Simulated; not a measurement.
# SnGe3Te4: computed properties

Method: DFT PBE, scalar-relativistic, plane waves, PAW.

Settings: cutoff 420 eV, Γ-centred mesh 6×8×6 on the computed 8-atom cell, Gaussian smearing of 0.02 eV; no spin polarisation.

The structure is relaxed at this level of theory with its symmetry kept, and needn't be the ground state of this composition.

```cif
data_structure
_symmetry_space_group_name_H-M 'Pm'
_symmetry_Int_Tables_number 6
_cell_length_a 7.4640
_cell_length_b 4.2959
_cell_length_c 7.7771
_cell_angle_alpha 90.000
_cell_angle_beta 108.498
_cell_angle_gamma 90.000
_cell_volume 236.48
loop_
_atom_site_label
_atom_site_type_symbol
_atom_site_symmetry_multiplicity
_atom_site_Wyckoff_symbol
_atom_site_fract_x
_atom_site_fract_y
_atom_site_fract_z
_atom_site_occupancy
Sn1 Sn 1 a 0.00510 0.00000 0.01200 1
Ge1 Ge 1 b 0.01051 0.50000 0.52672 1
Ge2 Ge 1 a 0.50647 0.00000 0.51525 1
Ge3 Ge 1 b 0.50954 0.50000 0.03387 1
Te1 Te 1 b 0.73553 0.50000 0.71586 1
Te2 Te 1 a 0.73332 0.00000 0.23446 1
Te3 Te 1 a 0.24321 0.00000 0.72114 1
Te4 Te 1 b 0.25633 0.50000 0.24068 1
```

```json
{"Space group": "Pm (No. 6)", "Volume per atom": "29.56 Å³", "Formation energy from the elements' standard states (uncorrected)": "-0.132 eV/atom", "Kohn–Sham band gap": "0.38 eV, direct at E", "Orbital (Löwdin) character of the top 1 eV of the valence band": "Te 5p 60 %, Ge 4p 14 %, Ge 4s 11 %", "Orbital (Löwdin) character of the lowest 1 eV of the conduction band": "Ge 4p 54 %, Sn 5p 18 %, Te 5p 14 %, Te 5s 8 %", "Electron masses at the edge by direction of the standard setting (m_e; one valley, along these axes only; no spin-orbit coupling)": "x: 0.23; y: 0.23; z: 0.12", "Hole masses at the edge by direction of the standard setting (m_e; one valley, along these axes only; no spin-orbit coupling)": "x: 0.15; y: 0.29; z: 0.059", "Bader charge by site (e)": "Sn (1 in the cell) 0.62, Ge (1 in the cell) 0.40, Ge (1 in the cell) 0.41, Ge (1 in the cell) 0.39, Te (1 in the cell) -0.45, Te (1 in the cell) -0.45, Te (1 in the cell) -0.43, Te (1 in the cell) -0.49"}
```

Spin-orbit coupling is left out, which matters for the bands of heavy elements.

The cell was found from a structure generator's guess, not taken from experiment. Kohn–Sham gaps at this level usually fall short of measured ones. Löwdin shares on free-atom orbitals overweight diffuse shells in the empty bands.

Wall times with 8 atoms in the input, where recorded: PBE cell relaxation, 56 s; PBE single point, 95 s. They ran on 4 threads of AMD EPYC 9R45 (Zen 5). Launch command: `dft run input.yaml --threads 4 --pin off --max-ram 8192MiB --backend cpu --events-out ev --progress --plain --runs-dir out`. Each time covers all that its run computed. The hosts were shared, and the program was a development build.
